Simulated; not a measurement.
**NiTe2: how the settings move a single-point run**

Question: which choices in the input matter for NiTe2? The cell is built on a prototype (CdI2 type) and needn't be the phase found in nature.

Program: an electronic-structure code. Level of theory: reference: DFT, PBE, plane waves, PAW. These are calculated values, not measurements.

3 further runs of the same task are left out: 1 for a known fault of the program, 2 that didn't finish.

## 1. Starting point

The structure is trigonal, space group P-3m1 (No. 164). The conventional cell has a = 3.844 Å, b = 3.844 Å, c = 5.313 Å, α = 90.00°, β = 90.00°, γ = 120.00°. Ni (site symmetry -3m) is surrounded by 6 Te at 2.57 Å. Te (site symmetry 3m) has 3 Ni at 2.57 Å as nearest neighbours.

Coordinates:

```cif
data_structure
_symmetry_space_group_name_H-M 'P-3m1'
_symmetry_Int_Tables_number 164
_cell_length_a 3.8441
_cell_length_b 3.8441
_cell_length_c 5.3129
_cell_angle_alpha 90.000
_cell_angle_beta 90.000
_cell_angle_gamma 120.000
_cell_volume 67.99
loop_
_atom_site_label
_atom_site_type_symbol
_atom_site_symmetry_multiplicity
_atom_site_Wyckoff_symbol
_atom_site_fract_x
_atom_site_fract_y
_atom_site_fract_z
_atom_site_occupancy
Ni1 Ni 1 a 0.00000 0.00000 0.00000 1
Te1 Te 2 d 0.33333 0.66667 0.24526 1
```

## 2. Baseline

Contents of input.yaml:

```yaml
crystal:
  lattice:
    - [3.8441491712, 0.0, 0.0]
    - [-1.9220745856, 3.3291308382, 0.0]
    - [0.0, 0.0, 5.3128833848]
  atoms:
    - { symbol: Ni, position: [0.0, 0.0, 0.0] }
    - { symbol: Te, position: [0.3333333333, 0.6666666667, 0.2452616589] }
    - { symbol: Te, position: [0.6666666667, 0.3333333333, 0.7547383411] }
kpoints:
  mp_grid: { grid: [6, 6, 4] }
hamiltonian:
  xc: pbe
scf:
  occupations: { method: fermi_dirac, width: 0.02 }
  n_extra_bands: 4
output:
  forces: true
  stress: true
  eigenvalues: true
  write_density: true
  write_potential: true
  elf: true
  volumetric_format: npy
```

Started as:

```
$ dft run input.yaml --threads 4 --pin off --max-ram 3686MiB --backend cpu --events-out ev --progress --plain --runs-dir out
```

## 3. Variant: occupations.width 0.05

Changes to input.yaml since step 2:

```diff
@@ -14,3 +14,3 @@
 scf:
-  occupations: { method: fermi_dirac, width: 0.02 }
+  occupations: { method: fermi_dirac, width: 0.05 }
   n_extra_bands: 4
@@ -20,5 +20 @@
   eigenvalues: true
-  write_density: true
-  write_potential: true
-  elf: true
-  volumetric_format: npy
```

## 4. Changed: xc r2scan

Changes to input.yaml since step 2:

```diff
@@ -12,3 +12,3 @@
 hamiltonian:
-  xc: pbe
+  xc: r2scan
 scf:
@@ -20,5 +20 @@
   eigenvalues: true
-  write_density: true
-  write_potential: true
-  elf: true
-  volumetric_format: npy
```

## 5. Changing settings: xc pbesol

Changes to input.yaml since step 2:

```diff
@@ -12,3 +12,3 @@
 hamiltonian:
-  xc: pbe
+  xc: pbesol
 scf:
@@ -20,5 +20 @@
   eigenvalues: true
-  write_density: true
-  write_potential: true
-  elf: true
-  volumetric_format: npy
```

Q: Predict the outcome of this session. Wanted: for each run, ending; energy change; pressure; gap; force.

The runs gave:

```tsv
run	ending	energy change	pressure (GPa)	gap (eV)	force (eV/Å)	cycles	time
reference	converged	0	2.1	0.00	0.18	7	1 s
1: occupations.width 0.05	converged	-0.9 meV/atom (σ→0)	2.2	0.00	0.19	7	0.89 s
2: xc r2scan	converged	not comparable	1.0	0.00	0.03	9	2.4 s
3: xc pbesol	converged	not comparable	-2.1	0.00	0.02	9	1 s
```

Times don't compare one to one where runs were asked for different outputs or read a saved state (see the inputs); cycles may leave out searches for a lower state.

Residual by cycle in the longest SCF loop of each run; runs are numbered as in the table. The quantity is the density residual dr2, in eV.

```tsv
cycle	reference	run 1	run 2	run 3
1	0.00576	0.00534	0.102	0.111
2	0.00176	9.7e-5	0.0632	0.0114
3	5.1e-4	1.7e-4	0.00691	0.0296
4	2.4e-4	3.9e-5	0.00703	0.00339
5	1.6e-5	5.3e-7	7.6e-4	3.9e-5
6	2.9e-7	4.4e-7	5.6e-6	4.3e-6
7	4.4e-8	2.0e-8	4.2e-6	3.0e-7
8	-	-	3.5e-7	4.0e-7
9	-	-	7.7e-8	3.1e-9
```

What this shows: «occupations.width 0.05» moves the energy by -0.9 meV/atom. The pressure spans -2.1 to 2.2 GPa over the reference and the converged variants. Of the variants the dearest is «xc r2scan» (2.4 s), the cheapest «occupations.width 0.05» (0.89 s), on a shared host. The reference leaves spin out although Ni can carry a moment, so its state need not be the lowest.

Time and hardware: 4 timed runs behind this (inputs of 3 atoms) took 0.89 to 2.4 s of wall time each, on 4 threads (processor not recorded). Of these: PBE single point, 1 s. The program was a development build.
